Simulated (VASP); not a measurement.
# Co3Si8 in VASP: settings compared

One slab, Co3Si8, is run at these levels: LDA, PBE; tasks: relaxation of the atoms.

Everything below comes from runs of VASP 6.6.1. Logs are shortened: lines on timing, memory, paths and dates and some standing lists are left out, and cuts for length are marked.

### Step 1. Starting point

The cell holds a slab with vacuum, 22 atoms: a = 3.840 Å, b = 3.840 Å, c = 36.244 Å, α = 90.00°, β = 90.00°, γ = 120.00°.

The cell was built by a generator and needn't be a form met in nature.

### Step 2. Relaxation of the atoms, LDA

INCAR reads:

```
SYSTEM = Co3Si8
PREC     = Accurate       ! precision mode
ENCUT    = 520            ! plane-wave cutoff, eV
EDIFF    = 1E-6           ! SCF threshold, eV
ISMEAR   = 1              ! smearing method
SIGMA    = 0.1            ! smearing width, eV
LREAL    = .FALSE.        ! projectors in reciprocal space
LASPH    = .TRUE.         ! aspherical terms in the spheres
NELM     = 150            ! most SCF steps
ALGO     = Normal         ! electronic algorithm
ISIF     = 2              ! what is computed and relaxed
LWAVE    = .FALSE.        ! write WAVECAR
LCHARG   = .FALSE.        ! write CHGCAR
GGA      = CA             ! functional
IBRION   = 2              ! ionic algorithm
NSW      = 40             ! ionic steps
EDIFFG   = -0.01          ! ionic threshold
KPAR     = 4
```

KPOINTS reads:

```
Automatic mesh
0
G
  13 13 1
  0 0 0
```

POSCAR reads:

```
Co3Si8
1.0
    3.8402969286      0.0000000000      0.0000000000
   -1.9201484643      3.3257946983      0.0000000000
    0.0000000000      0.0000000000     36.2440000000
Si Co
16 6
Direct
    0.3333333333      0.6666666667      0.1793400287
    0.6666666667      0.3333333333      0.2008608321
    0.6666666667      0.3333333333      0.2656991502
    0.3333333333      0.6666666667      0.3082993047
    0.0000000000      0.0000000000      0.3508994592
    0.6666666667      0.3333333333      0.3934996137
    0.3333333333      0.6666666667      0.4360997682
    0.0000000000      0.0000000000      0.4786999227
    0.6666666667      0.3333333333      0.5213000773
    0.3333333333      0.6666666667      0.5639002318
    0.0000000000      0.0000000000      0.6065003863
    0.6666666667      0.3333333333      0.6491005408
    0.3333333333      0.6666666667      0.6917006953
    0.0000000000      0.0000000000      0.7343008498
    0.0000000000      0.0000000000      0.7991391679
    0.3333333333      0.6666666667      0.8206599713
    0.0000000000      0.0000000000      0.2869992275
    0.3333333333      0.6666666667      0.3721995365
    0.6666666667      0.3333333333      0.4573998455
    0.0000000000      0.0000000000      0.5426001545
    0.3333333333      0.6666666667      0.6278004635
    0.6666666667      0.3333333333      0.7130007725
```

Potentials or basis: VASP PAW LDA potentials, release 64 (Si, Co).

On the command line:

```
> cat potpaw_LDA.64/Si/POTCAR potpaw_LDA.64/Co/POTCAR > POTCAR
> mpirun -np 4 vasp_std > vasp.out
```

OUTCAR:

```text
SYSTEM = Co3Si8
   PREC = Accurate
   ENCUT = 520
   EDIFF = 1E-6
   ISMEAR = 1
   LREAL = .FALSE.
   LASPH = .TRUE.
   NELM = 150
   ISIF = 2
   GGA = CA
   IBRION = 2
   NSW = 40
   EDIFFG = -0.01

 ion  position               nearest neighbor table
   1  0.333  0.667  0.179-   2 2.35   2 2.35   2 2.35
   2  0.667  0.333  0.201-   3 2.35   1 2.35   1 2.35   1 2.35
   3  0.667  0.333  0.266-  17 2.35  17 2.35  17 2.35   2 2.35   4 2.70   4 2.70   4 2.70
   4  0.333  0.667  0.308-  18 2.32  17 2.35  17 2.35  17 2.35   5 2.70   3 2.70   3 2.70   5 2.70
                             5 2.70   3 2.70
   5  0.000  0.000  0.351-  17 2.32  18 2.35  18 2.35  18 2.35   6 2.70   4 2.70   4 2.70   6 2.70
                             4 2.70   6 2.70
   6  0.667  0.333  0.393-  19 2.32  18 2.35  18 2.35  18 2.35   5 2.70   7 2.70   7 2.70   5 2.70
                             5 2.70   7 2.70
   7  0.333  0.667  0.436-  18 2.32  19 2.35  19 2.35  19 2.35   6 2.70   8 2.70   6 2.70   8 2.70
                             8 2.70   6 2.70
   8  0.000  0.000  0.479-  20 2.32  19 2.35  19 2.35  19 2.35   7 2.70   7 2.70   7 2.70   9 2.70
                             9 2.70   9 2.70
   9  0.667  0.333  0.521-  19 2.32  20 2.35  20 2.35  20 2.35  10 2.70  10 2.70  10 2.70   8 2.70
                             8 2.70   8 2.70
  10  0.333  0.667  0.564-  21 2.32  20 2.35  20 2.35  20 2.35  11 2.70   9 2.70   9 2.70  11 2.70
                            11 2.70   9 2.70
  11  0.000  0.000  0.607-  20 2.32  21 2.35  21 2.35  21 2.35  12 2.70  10 2.70  10 2.70  12 2.70
                            10 2.70  12 2.70
  12  0.667  0.333  0.649-  22 2.32  21 2.35  21 2.35  21 2.35  11 2.70  13 2.70  13 2.70  11 2.70
                            11 2.70  13 2.70
  13  0.333  0.667  0.692-  21 2.32  22 2.35  22 2.35  22 2.35  12 2.70  14 2.70  12 2.70  14 2.70
                            14 2.70  12 2.70
  14  0.000  0.000  0.734-  22 2.35  22 2.35  22 2.35  15 2.35  13 2.70  13 2.70  13 2.70
  15  0.000  0.000  0.799-  14 2.35  16 2.35  16 2.35  16 2.35
  16  0.333  0.667  0.821-  15 2.35  15 2.35  15 2.35
  17  0.000  0.000  0.287-   5 2.32   4 2.35   4 2.35   4 2.35   3 2.35   3 2.35   3 2.35
  18  0.333  0.667  0.372-   7 2.32   4 2.32   6 2.35   6 2.35   6 2.35   5 2.35   5 2.35   5 2.35

  19  0.667  0.333  0.457-   6 2.32   9 2.32   8 2.35   8 2.35   8 2.35   7 2.35   7 2.35   7 2.35

  20  0.000  0.000  0.543-   8 2.32  11 2.32   9 2.35   9 2.35   9 2.35  10 2.35  10 2.35  10 2.35

  21  0.333  0.667  0.628-  10 2.32  13 2.32  11 2.35  11 2.35  11 2.35  12 2.35  12 2.35  12 2.35

  22  0.667  0.333  0.713-  12 2.32  13 2.35  13 2.35  13 2.35  14 2.35  14 2.35  14 2.35

  LATTYP: Found a hexagonal cell.
 ALAT       =     3.8402969286
 C/A-ratio  =     9.4378118864

  Lattice vectors:

 A1 = (   3.8402969286,   0.0000000000,   0.0000000000)
 A2 = (  -1.9201484643,   3.3257946983,   0.0000000000)
 A3 = (   0.0000000000,   0.0000000000,  36.2440000000)

Analysis of symmetry for initial positions (statically):
=====================================================================
[... 177 lines left out ...]
   ISMEAR =     1;   SIGMA  =   0.10  broadening in eV -4-tet -1-fermi 0-gaus
   EFERMI_NEDOS =   21; number of points for ismear=-14 and -15
   IALGO  =     38    algorithm
   IMIX   =      4    mixing-type and parameters
     AMIX     =   0.40;   BMIX     =  1.00
     AMIX_MAG =   1.60;   BMIX_MAG =  1.00
  volume/ion in A,a.u.               =      21.04       141.99
  Fermi-wavevector in a.u.,A,eV,Ry     =   1.038014  1.961563 14.659922  1.077474
  Thomas-Fermi vector in A             =   2.172479
   LORBIT       =      0    0 simple, 1 ext, 2 COOP (PROOUT), +10 PAW based schemes
   GGA     = CA    functional components
   LHFCALC =     F    Hartree Fock is set to
   AEXX    =    0.0000 exact exchange contribution
   IVDW    =     0    specifies the selected vdW correction
   LEPSILON=     F    determine dielectric tensor
   LRPA    =     F    only Hartree local field effects (RPA)
 conjugate gradient relaxation of ions
 non-spin polarized calculation
 Methfessel and Paxton  Order N= 1 SIGMA  =   0.10
  energy-cutoff  :      520.00
  volume of cell :      462.91
 maximum number of plane-waves:     12545
 NGX is ok and might be reduce to    30
   NGX = 15   NGY = 15   NGZ =135

--------------------------------------- Ionic step        1  -------------------------------------------

 number of electron     117.9999975 magnetization

 Free energy of the ion-electron system (eV)
  ---------------------------------------------------
  ext. energy  EPLUGINS =         0.00000000
  ---------------------------------------------------
  free energy    TOTEN  =      -150.54515875 eV

  energy without entropy =     -150.53853028  energy(sigma->0) =     -150.54294926

------------------------ aborting loop because EDIFF is reached ----------------------------------------

  FORCE on cell =-STRESS in cart. coord.  units (eV):
  Direction    XX          YY          ZZ          XY          YZ          ZX
  --------------------------------------------------------------------------------------
  -------------------------------------------------------------------------------------
  Total      -22.3791510    -22.3791510    -16.1320351      0.0000000      0.0000000      0.0000000
  in kB      -77.4564922    -77.4564922    -55.8345958      0.0000000      0.0000000      0.0000000
  external PRESSURE =     -70.2491934 kB  Pullay stress =       0.0000000 kB
[... 149 lines left out ...]
  FREE ENERGIE OF THE ION-ELECTRON SYSTEM (eV)
  ---------------------------------------------------
  free  energy   TOTEN  =      -150.8105623728 eV

  energy  without entropy=     -150.8091484764  energy(sigma->0) =     -150.81009107

[... ionic steps 4 to 26 ...]

--------------------------------------- Ionic step       27  -------------------------------------------

 number of electron     117.9999978 magnetization

------------------------ aborting loop because EDIFF is reached ----------------------------------------
[... 107 lines left out ...]
--------------------------------------- Ionic step       29  -------------------------------------------

 number of electron     117.9999978 magnetization

 Free energy of the ion-electron system (eV)
  ---------------------------------------------------
  ext. energy  EPLUGINS =         0.00000000
  ---------------------------------------------------
  free energy    TOTEN  =      -151.22330684 eV

  energy without entropy =     -151.22399292  energy(sigma->0) =     -151.22353553

 E-fermi :   4.3768     XC(G=0):  -8.0463

 val. band max:        4.3719922114   @ k =   0.3077   0.0000   0.0000
 cond. band min:       4.3953802651   @ k =   0.1538   0.0000   0.0000
 fundamental gap:      0.0233880538
 Fermi energy:         4.3768470471

 k-point     1 :       0.0000    0.0000    0.0000
  band No.  band energies     occupation
      1      -8.7217      2.00000
      2      -8.4920      2.00000
      3      -8.0506      2.00000
      4      -7.4838      2.00000
      5      -6.9383      2.00000
      6      -6.6132      2.00000
[... 1592 lines left out ...]
  FREE ENERGIE OF THE ION-ELECTRON SYSTEM (eV)
  ---------------------------------------------------
  free  energy   TOTEN  =      -151.2233068425 eV

  energy  without entropy=     -151.2239929156  energy(sigma->0) =     -151.22353553

 reached required accuracy - stopping structural energy minimisation
```

OSZICAR:

```text
N       E                     dE             d eps       ncg     rms          rms(c)
DAV:   1     0.840783473879E+03    0.84078E+03   -0.46497E+04  2998   0.151E+03
[... 445 lines left out ...]
DAV:   1    -0.151223290018E+03   -0.54520E-04   -0.49580E-03  2982   0.237E-01    0.170E-02
DAV:   2    -0.151223319952E+03   -0.29934E-04   -0.25337E-04  4404   0.137E-01    0.343E-02
DAV:   3    -0.151223316455E+03    0.34971E-05   -0.19883E-04  4468   0.159E-01    0.201E-02
DAV:   4    -0.151223313600E+03    0.28550E-05   -0.12588E-04  4732   0.906E-02    0.169E-02
DAV:   5    -0.151223306669E+03    0.69305E-05   -0.31208E-05  3988   0.516E-02    0.598E-03
DAV:   6    -0.151223307837E+03   -0.11675E-05   -0.99336E-06  3668   0.298E-02    0.782E-03
DAV:   7    -0.151223306843E+03    0.99419E-06   -0.70644E-06  2988   0.311E-02
  29 F= -.15122331E+03 E0= -.15122354E+03  d E =-.712699E-04
```

CONTCAR:

```text
Co3Si8
   1.00000000000000
     3.8402969285999999    0.0000000000000000    0.0000000000000000
    -1.9201484643000000    3.3257946983000002    0.0000000000000000
     0.0000000000000000    0.0000000000000000   36.2439999999999998
  Si              Co
    16     6
Direct
     0.3333333332999970    0.6666666667000030    0.1944792646729747
     0.6666666667000030    0.3333333332999970    0.2122679899606907
     0.6666666667000030    0.3333333332999970    0.2786696067550292
     0.3333333332999970    0.6666666667000030    0.3131595182178417
     0.0000000000000000    0.0000000000000000    0.3578052340186667
     0.6666666667000030    0.3333333332999970    0.3959825173510926
[... 14 lines left out ...]
     0.3333333332999970    0.6666666667000030    0.6237549096101173
     0.6666666667000030    0.3333333332999970    0.7037731371861237

  0.00000000E+00  0.00000000E+00  0.00000000E+00
  0.00000000E+00  0.00000000E+00  0.00000000E+00
  0.00000000E+00  0.00000000E+00  0.00000000E+00
  0.00000000E+00  0.00000000E+00  0.00000000E+00
  0.00000000E+00  0.00000000E+00  0.00000000E+00
  0.00000000E+00  0.00000000E+00  0.00000000E+00
[... 14 lines left out ...]
  0.00000000E+00  0.00000000E+00  0.00000000E+00
  0.00000000E+00  0.00000000E+00  0.00000000E+00
```

Run time: 1.6 h. Hardware: 4 MPI ranks of Intel Xeon Platinum 8559C (Emerald Rapids), shared host; peak memory 0.8 GiB.

Results:

| Quantity | Value |
| --- | --- |
| Free energy | -151.2233 eV |
| Energy gained by relaxing | 30.8 meV/atom |
| Ionic steps | 29 |
| Largest force after relaxing | 0.009 eV/Å |
| Band gap on the k mesh | none (metal or under the smearing width) |

Forces in eV/Å, atoms in the order of the input:
```
Si   0.000  0.000 -0.006
Si   0.000  0.000  0.007
Si   0.000  0.000 -0.001
Si   0.000  0.000  0.008
Si   0.000  0.000  0.008
Si   0.000  0.000 -0.004
Si   0.000  0.000  0.009
Si   0.000  0.000 -0.004
Si   0.000  0.000  0.004
Si   0.000  0.000 -0.009
Si   0.000  0.000  0.004
Si   0.000  0.000 -0.008
Si   0.000  0.000 -0.008
Si   0.000  0.000  0.001
Si   0.000  0.000 -0.007
Si   0.000  0.000  0.006
Co   0.000  0.000  0.004
Co   0.000  0.000  0.006
Co   0.000  0.000  0.000
Co   0.000  0.000  0.000
Co   0.000  0.000 -0.006
Co   0.000  0.000 -0.004
```

The path:
```
step  energy change (eV)  largest force (eV/Å)  pressure (GPa)
   1              0.0000                1.1101           -7.02
   2             -0.2024                0.5413           -6.81
   3             -0.2654                0.3996           -6.46
   4             -0.2980                0.3717           -6.34
   5             -0.3466                0.2829           -6.01
   6             -0.3796                0.2234           -5.89
   7             -0.4432                0.3352           -5.48
   8             -0.3768                0.9879           -4.41
   9             -0.4527                0.4846           -5.25
  10             -0.4757                0.4319           -5.14
  11             -0.5322                0.2832           -4.82
  12             -0.5880                0.4782           -4.12
  13             -0.6224                0.2734           -3.95
  14             -0.6365                0.1939           -3.74
  15             -0.6479                0.1133           -3.65
  16             -0.6559                0.1843           -3.43
  17             -0.6668                0.1096           -3.36
  18             -0.6697                0.1899           -3.29
  19             -0.6753                0.0626           -3.20
  20             -0.6753                0.0701           -3.18
  21             -0.6764                0.0431           -3.17
  22             -0.6765                0.0400           -3.13
  23             -0.6769                0.0243           -3.14
  24             -0.6769                0.0284           -3.11
  25             -0.6772                0.0246           -3.12
  26             -0.6776                0.0452           -3.06
  27             -0.6778                0.0337           -3.03
  28             -0.6781                0.0180           -2.99
  29             -0.6781                0.0093           -2.98
```

Final structure:
```yaml
crystal:
  lattice:
    - [3.84030, 0.00000, 0.00000]
    - [-1.92015, 3.32579, 0.00000]
    - [0.00000, 0.00000, 36.24400]
  atoms:
    - { symbol: Si, position: [0.33333, 0.66667, 0.19448] }
    - { symbol: Si, position: [0.66667, 0.33333, 0.21227] }
    - { symbol: Si, position: [0.66667, 0.33333, 0.27867] }
    - { symbol: Si, position: [0.33333, 0.66667, 0.31316] }
    - { symbol: Si, position: [0.00000, 0.00000, 0.35781] }
    - { symbol: Si, position: [0.66667, 0.33333, 0.39598] }
    - { symbol: Si, position: [0.33333, 0.66667, 0.43947] }
    - { symbol: Si, position: [0.00000, 0.00000, 0.47833] }
    - { symbol: Si, position: [0.66667, 0.33333, 0.52167] }
    - { symbol: Si, position: [0.33333, 0.66667, 0.56053] }
    - { symbol: Si, position: [0.00000, 0.00000, 0.60402] }
    - { symbol: Si, position: [0.66667, 0.33333, 0.64219] }
    - { symbol: Si, position: [0.33333, 0.66667, 0.68684] }
    - { symbol: Si, position: [0.00000, 0.00000, 0.72133] }
    - { symbol: Si, position: [0.00000, 0.00000, 0.78773] }
    - { symbol: Si, position: [0.33333, 0.66667, 0.80552] }
    - { symbol: Co, position: [0.00000, 0.00000, 0.29623] }
    - { symbol: Co, position: [0.33333, 0.66667, 0.37625] }
    - { symbol: Co, position: [0.66667, 0.33333, 0.45871] }
    - { symbol: Co, position: [0.00000, 0.00000, 0.54129] }
    - { symbol: Co, position: [0.33333, 0.66667, 0.62375] }
    - { symbol: Co, position: [0.66667, 0.33333, 0.70377] }
```

Spin polarisation is off, so any magnetic state and its effect on volume and gap are missing.

### Step 3. Relaxation of the atoms, PBE

INCAR reads:

```
SYSTEM = Co3Si8
ALGO = Normal
EDIFF = 1E-6
EDIFFG = -0.01
ENCUT = 520
GGA = PE
IBRION = 2
ISIF = 2
ISMEAR = 1
KPAR = 4
LASPH = .True.
LCHARG = .False.
LREAL = .False.
LWAVE = .False.
NELM = 120
NSW = 60
PREC = Accurate
SIGMA = 0.1
```

KPOINTS reads:

```
k-points
0
Gamma
  13 13 1
  0 0 0
```

POSCAR is that of step 2.

Potentials or basis: VASP PAW PBE potentials, release 64 (Si, Co).

On the command line:

```
> cat potpaw_PBE.64/Si/POTCAR potpaw_PBE.64/Co/POTCAR > POTCAR
> mpirun -np 4 vasp_std > vasp.out
```

Run time: 61 min. Hardware: 4 MPI ranks of Intel Xeon 6975P-C (Granite Rapids), shared host; peak memory 0.95 GiB.

Results (log left out):

```yaml
Free_energy: -133.9823 eV
Energy_gained_by_relaxing: 12.2 meV/atom
Ionic_steps: 24
Largest_force_after_relaxing: 0.007 eV/Å
Band_gap_on_the_k_mesh: none (metal or under the smearing width)
```

Forces on the atoms (eV/Å):
```
Si   0.000  0.000  0.005
Si   0.000  0.000  0.002
Si   0.000  0.000  0.003
Si   0.000  0.000 -0.005
Si   0.000  0.000  0.006
Si   0.000  0.000  0.001
Si   0.000  0.000 -0.003
Si   0.000  0.000  0.002
Si   0.000  0.000 -0.002
Si   0.000  0.000  0.003
Si   0.000  0.000 -0.001
Si   0.000  0.000 -0.006
Si   0.000  0.000  0.005
Si   0.000  0.000 -0.003
Si   0.000  0.000 -0.002
Si   0.000  0.000 -0.005
Co   0.000  0.000 -0.006
Co   0.000  0.000  0.007
Co   0.000  0.000  0.002
Co   0.000  0.000 -0.002
Co   0.000  0.000 -0.007
Co   0.000  0.000  0.006
```

The path:
| step | energy change (eV) | largest force (eV/Å) | pressure (GPa) |
| --- | --- | --- | --- |
| 1 | 0.0000 | 0.9912 | -2.41 |
| 2 | -0.1557 | 0.3983 | -2.26 |
| 3 | -0.1905 | 0.2243 | -2.08 |
| 4 | -0.1906 | 0.2099 | -2.10 |
| 5 | -0.2022 | 0.1758 | -2.04 |
| 6 | -0.2111 | 0.1124 | -1.94 |
| 7 | -0.2176 | 0.1155 | -1.90 |
| 8 | -0.2233 | 0.1917 | -1.81 |
| 9 | -0.2279 | 0.1504 | -1.74 |
| 10 | -0.2379 | 0.1126 | -1.59 |
| 11 | -0.2406 | 0.2220 | -1.29 |
| 12 | -0.2423 | 0.1781 | -1.41 |
| 13 | -0.2474 | 0.1386 | -1.30 |
| 14 | -0.2519 | 0.1083 | -1.14 |
| 15 | -0.2523 | 0.1146 | -1.09 |
| 16 | -0.2558 | 0.0718 | -1.05 |
| 17 | -0.2581 | 0.0890 | -0.95 |
| 18 | -0.2618 | 0.0635 | -0.88 |
| 19 | -0.2646 | 0.0890 | -0.77 |
| 20 | -0.2674 | 0.0231 | -0.72 |
| 21 | -0.2677 | 0.0395 | -0.70 |
| 22 | -0.2680 | 0.0162 | -0.69 |
| 23 | -0.2680 | 0.0162 | -0.67 |
| 24 | -0.2680 | 0.0073 | -0.68 |

Final structure:
```
Si Co
1.0
     3.84030    0.00000    0.00000
    -1.92015    3.32579    0.00000
     0.00000    0.00000   36.24400
Si Co
16 6
Direct
  0.33333 0.66667 0.18585
  0.66667 0.33333 0.20464
  0.66667 0.33333 0.27207
  0.33333 0.66667 0.30893
  0.00000 0.00000 0.35367
  0.66667 0.33333 0.39385
  0.33333 0.66667 0.43748
  0.00000 0.00000 0.47839
  0.66667 0.33333 0.52161
  0.33333 0.66667 0.56252
  0.00000 0.00000 0.60615
  0.66667 0.33333 0.64633
  0.33333 0.66667 0.69107
  0.00000 0.00000 0.72793
  0.00000 0.00000 0.79536
  0.33333 0.66667 0.81415
  0.00000 0.00000 0.29099
  0.33333 0.66667 0.37309
  0.66667 0.33333 0.45758
  0.00000 0.00000 0.54242
  0.33333 0.66667 0.62691
  0.66667 0.33333 0.70901
```

Levels at points of the mesh, in eV from the Fermi level:
```
           k point  band 58  band 59  band 60  band 61  band 62  band 63
(0.00, 0.00, 0.00)     1.50     1.58     1.58     1.91     2.00     2.18
```
